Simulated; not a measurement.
Computed with DFT PBE, scalar-relativistic, plane waves, PAW. Several structures of HfO₃ were relaxed, and the powder pattern of one of them was computed from 10° to 70° in 2θ (λ = 1.5406 Å; lines under 1 % are left out).

Cu Kα1 powder pattern (kinematic, no thermal factors).
| 2θ (°) | relative intensity |
| --- | --- |
| 11.33 | 100 |
| 21.86 | 3 |
| 22.77 | 7 |
| 23.57 | 27 |
| 25.75 | 35 |
| 29.84 | 23 |
| 30.00 | 24 |
| 33.46 | 12 |
| 34.44 | 10 |
| 35.42 | 24 |
| 36.01 | 42 |
| 36.54 | 13 |
| 38.04 | 5 |
| 39.05 | 2 |
| 43.85 | 5 |
| 44.58 | 8 |
| 44.63 | 5 |
| 44.87 | 7 |
| 46.50 | 5 |
| 47.39 | 1 |
| 48.43 | 14 |
| 49.59 | 1 |
| 51.99 | 15 |
| 52.94 | 2 |
| 53.19 | 2 |
| 53.45 | 5 |
| 54.22 | 3 |
| 54.22 | 3 |
| 54.88 | 4 |
| 55.68 | 11 |
| 56.42 | 10 |
| 56.81 | 7 |
| 57.65 | 9 |
| 58.13 | 3 |
| 60.69 | 4 |
| 60.70 | 4 |
| 61.26 | 4 |
| 61.86 | 4 |
| 61.87 | 3 |
| 62.34 | 4 |
| 62.35 | 4 |
| 63.38 | 6 |
| 65.57 | 6 |
| 66.33 | 3 |
| 66.42 | 5 |
| 67.56 | 4 |
| 68.15 | 3 |

Task: Which structure gives it?
A.

```cif
data_structure
_symmetry_space_group_name_H-M 'Cmcm'
_symmetry_Int_Tables_number 63
_cell_length_a 6.1406
_cell_length_b 6.2896
_cell_length_c 3.9343
_cell_angle_alpha 90.000
_cell_angle_beta 90.000
_cell_angle_gamma 90.000
_cell_volume 151.95
loop_
_atom_site_label
_atom_site_type_symbol
_atom_site_symmetry_multiplicity
_atom_site_Wyckoff_symbol
_atom_site_fract_x
_atom_site_fract_y
_atom_site_fract_z
_atom_site_occupancy
Hf1 Hf 4 c 0.50000 0.77459 0.25000 1
O1 O 4 c 0.50000 0.38887 0.25000 1
O2 O 8 g 0.30451 0.11971 0.25000 1
```

B.

```cif
data_structure
_symmetry_space_group_name_H-M 'P2_1/m'
_symmetry_Int_Tables_number 11
_cell_length_a 4.0851
_cell_length_b 3.2388
_cell_length_c 7.8505
_cell_angle_alpha 90.000
_cell_angle_beta 96.090
_cell_angle_gamma 90.000
_cell_volume 103.28
loop_
_atom_site_label
_atom_site_type_symbol
_atom_site_symmetry_multiplicity
_atom_site_Wyckoff_symbol
_atom_site_fract_x
_atom_site_fract_y
_atom_site_fract_z
_atom_site_occupancy
Hf1 Hf 2 e 0.28025 0.75000 0.64884 1
O1 O 2 e 0.87285 0.75000 0.19913 1
O2 O 2 e 0.24147 0.25000 0.45767 1
O3 O 2 e 0.49484 0.25000 0.80144 1
```

C.

```cif
data_structure
_symmetry_space_group_name_H-M 'P6_3/mmc'
_symmetry_Int_Tables_number 194
_cell_length_a 4.5137
_cell_length_b 4.5137
_cell_length_c 4.2263
_cell_angle_alpha 90.000
_cell_angle_beta 90.000
_cell_angle_gamma 120.000
_cell_volume 74.57
loop_
_atom_site_label
_atom_site_type_symbol
_atom_site_symmetry_multiplicity
_atom_site_Wyckoff_symbol
_atom_site_fract_x
_atom_site_fract_y
_atom_site_fract_z
_atom_site_occupancy
Hf1 Hf 2 c 0.33333 0.66667 0.25000 1
O1 O 6 h 0.82429 0.64858 0.25000 1
```

D.

```cif
data_structure
_symmetry_space_group_name_H-M 'Pm-3n'
_symmetry_Int_Tables_number 223
_cell_length_a 4.1407
_cell_length_b 4.1407
_cell_length_c 4.1407
_cell_angle_alpha 90.000
_cell_angle_beta 90.000
_cell_angle_gamma 90.000
_cell_volume 70.99
loop_
_atom_site_label
_atom_site_type_symbol
_atom_site_symmetry_multiplicity
_atom_site_Wyckoff_symbol
_atom_site_fract_x
_atom_site_fract_y
_atom_site_fract_z
_atom_site_occupancy
Hf1 Hf 2 a 0.00000 0.00000 0.00000 1
O1 O 6 c 0.25000 0.00000 0.50000 1
```

Result: B. Its strongest line, at 2θ = 11.33°, has d = λ/(2 sin θ) = 7.806 Å and is the (0 0 1) reflection of the conventional P2_1/m cell with a = 4.085 Å, b = 3.239 Å, c = 7.850 Å, β = 96.1°. The others have their strongest lines at 30.5° (A); 31.1° (C); 30.5° (D).

The cells needn't be stable.
